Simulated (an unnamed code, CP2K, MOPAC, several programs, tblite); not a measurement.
Energy against volume for an ordered 8-atom cell of Ga4Bi3P on the zincblende lattice (Pmm2), at fixed shape and fractional coordinates, computed by several methods (PBE and r2SCAN, where shown, with plane waves in the unnamed code); the cell shown is that of r2SCAN. With free coordinates or axes held, a curve is too stiff, and on another method's shape its minimum isn't the method's own volume. Space group Pmm2 (No. 25), orthorhombic; a = 4.313 Å, b = 8.696 Å, c = 6.116 Å in the conventional setting, 28.67 Å³ an atom. Around P lie 4 Ga at 2.39–2.50 Å; around Ga lie 2 P at 2.50 Å and 2 Bi at 2.73 Å; around Bi lie 4 Ga at 2.70–2.73 Å; around Ga lie 1 P at 2.39 Å and 3 Bi at 2.72–2.79 Å; around Bi lie 4 Ga at 2.72–2.79 Å; around Ga lie 4 Bi at 2.70–2.72 Å. All values are calculated for a non-magnetic cell, which may be hypothetical. Energies count from each curve's lowest point; fits are third-order Birch-Murnaghan.

```cif
data_structure
_symmetry_space_group_name_H-M 'P 1'
_symmetry_Int_Tables_number 1
_cell_length_a 4.3126
_cell_length_b 8.6964
_cell_length_c 6.1161
_cell_angle_alpha 90.000
_cell_angle_beta 90.000
_cell_angle_gamma 90.000
_cell_volume 229.38
loop_
_atom_site_label
_atom_site_type_symbol
_atom_site_fract_x
_atom_site_fract_y
_atom_site_fract_z
_atom_site_occupancy
P1 P 0.00000 0.00000 0.00092 1
Ga1 Ga 0.50000 0.00000 0.79568 1
Bi1 Bi 0.50000 0.76409 0.50128 1
Ga2 Ga 0.00000 0.77783 0.23196 1
Bi2 Bi 0.00000 0.50000 0.00384 1
Ga3 Ga 0.50000 0.50000 0.73308 1
Bi3 Bi 0.50000 0.23591 0.50128 1
Ga4 Ga 0.00000 0.22217 0.23196 1
```

PM7 (MOPAC), on the shape of the cell shown, as a cluster of 32 atoms at the zone centre:
```tsv
V (Å³/atom)	E (meV/atom)
25.232	760.61
26.952	416.23
28.672	192.26
30.393	56.09
32.113	0.00
```
The lowest point is an end point, so the minimum isn't bracketed.

Task: PBE, on the shape of its own relaxed cell, gives
```tsv
V (Å³/atom)	E (meV/atom)
28.102	16.05
28.999	3.80
29.895	0.00
30.792	3.32
31.689	12.62
```
What equilibrium volume and bulk modulus follow?

Result: V₀ = 29.90 Å³ an atom and B₀ = 42 GPa.

PBE/SZV (CP2K), on the shape of the cell shown:
```
V (Å³/atom)  E (meV/atom)
     25.232        190.52
     26.952         75.97
     28.672         19.82
     30.393          0.00
     32.113          9.02
```
The points scatter about a smooth fit, so no fit is quoted.

r2SCAN, on the shape of its own relaxed cell:
```csv
V (Å³/atom),E (meV/atom)
26.952,17.97
27.812,4.21
28.672,0.00
29.533,3.85
30.393,14.52
```
V₀ = 28.67 Å³ an atom and B₀ = 50 GPa.

GFN2-xTB (tblite), on the shape of the cell shown, as a cluster of 32 atoms at the zone centre:
```csv
V (Å³/atom),E (meV/atom)
25.232,399.35
26.952,211.91
28.672,99.42
30.393,31.12
32.113,0.00
```
The lowest point is an end point, so the minimum isn't bracketed.

Wall-clock times, where recorded: PBE single point in the unnamed code (5 runs, 8 atoms), 22 to 28 s each on 2 threads; r2SCAN single point in the unnamed code (5 runs, 8 atoms), 44 to 54 s each on 2 threads. They ran on Arm Neoverse V1. The times give a sense of scale. The hosts were shared, and the unnamed code was a development build.
